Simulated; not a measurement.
HfSSe as a Janus 2H monolayer, relaxed with r2SCAN. In-plane lattice: a = 3.605 Å, b = 3.605 Å, γ = 120.0°; thickness between the outer nuclei 3.21 Å. Around Hf lie 3 S at 2.56 Å and 3 Se at 2.70 Å; around S lie 3 Hf at 2.56 Å; around Se lie 3 Hf at 2.70 Å.

The questions ask for values computed with an electronic-structure code on this geometry. No magnetic order. The prototype was imposed, so other structures may be more stable.

Given (12×12×1 mesh): With PBE the valence top lies at K–Γ (0.70 of the way from K) and the conduction bottom at Γ–M (0.83 of the way from Γ), 0.97 eV higher; the smallest vertical gap, at Γ–M (0.80 of the way from Γ), is 1.27 eV.

Task: What does r2SCAN give for the gap (12×12×1 mesh)?

Result: With r2SCAN the valence top lies at K–Γ (0.66 of the way from K) and the conduction bottom at Γ–M (0.83 of the way from Γ), 1.29 eV higher; the smallest vertical gap, at Γ–M (0.80 of the way from Γ), is 1.60 eV. The gap differs by +0.32 eV from PBE's.

Task: What does HSE06 give for the gap (6×6×1 mesh)?

Result: The HSE06 gap is indirect, 1.75 eV (K–Γ (0.66 of the way from K) to M), below the direct gap of 2.09 eV at Γ–M (0.82 of the way from Γ). The gap differs by +0.78 eV from PBE's.

Task: How does the gap change from PBE to HSE06+SOC (6×6×1)?

Result: With HSE06+SOC the valence top lies at Γ and the conduction bottom at Γ–M (0.82 of the way from Γ), 1.66 eV higher; the smallest vertical gap, at Γ–M (0.82 of the way from Γ), is 1.99 eV. Spin-orbit coupling itself accounts for -0.09 eV. The gap differs by +0.69 eV from PBE's.

Task: How does the gap change from PBE to PBE0 (6×6×1)?

Result: With PBE0 the valence top lies at K–Γ (0.66 of the way from K) and the conduction bottom at M, 2.44 eV higher; the smallest vertical gap, at Γ–M (0.82 of the way from Γ), is 2.80 eV. The gap differs by +1.47 eV from PBE's.

Task: Order these levels by the gap that they give, smallest first.
A. r2SCAN
B. PBE
C. HSE06
D. LDA
E. PBE0
F. r2SCAN0

Result: D (0.86 eV), B (0.97 eV), A (1.29 eV), C (1.75 eV), E (2.44 eV), F (2.66 eV).

Only the levels marked +SOC include spin-orbit coupling.

Where an edge lies off the special points, it is a point of the mesh or the k point where a search put PBE's edge or least direct gap, reused for the other functionals, whose own edges may lie a little apart; PBE's own value is read along its path and can be a few hundredths of an eV high.

The meshes of the hybrids are coarse, so their gaps aren't converged to the digits shown.

Set aside, since their points miss a band edge that the other levels read or their mesh is too coarse: LC-ωPBE.

Run times: 9 timed runs behind this (inputs of 3 atoms) took 8 s to 2.3 min of wall time each (median 69 s), on 2 threads of AMD EPYC 7R13 (Zen 3), plus one NVIDIA H100 GPU for 6 of the runs. Among them: LDA single point, 8 s on 2 threads; PBE band structure, 11 s on 2 threads; PBE relaxation, 66 s on one NVIDIA H100 GPU, with 2 threads; r2SCAN relaxation, 69 s on one NVIDIA H100 GPU, with 2 threads; r2SCAN0 single point, 1.7 min on one NVIDIA H100 GPU, with 2 threads; HSE06 single point, 1.8 min on one NVIDIA H100 GPU, with 2 threads. The times give a sense of scale, and aren't a controlled comparison. The hosts were shared with other jobs. The program was a development build.
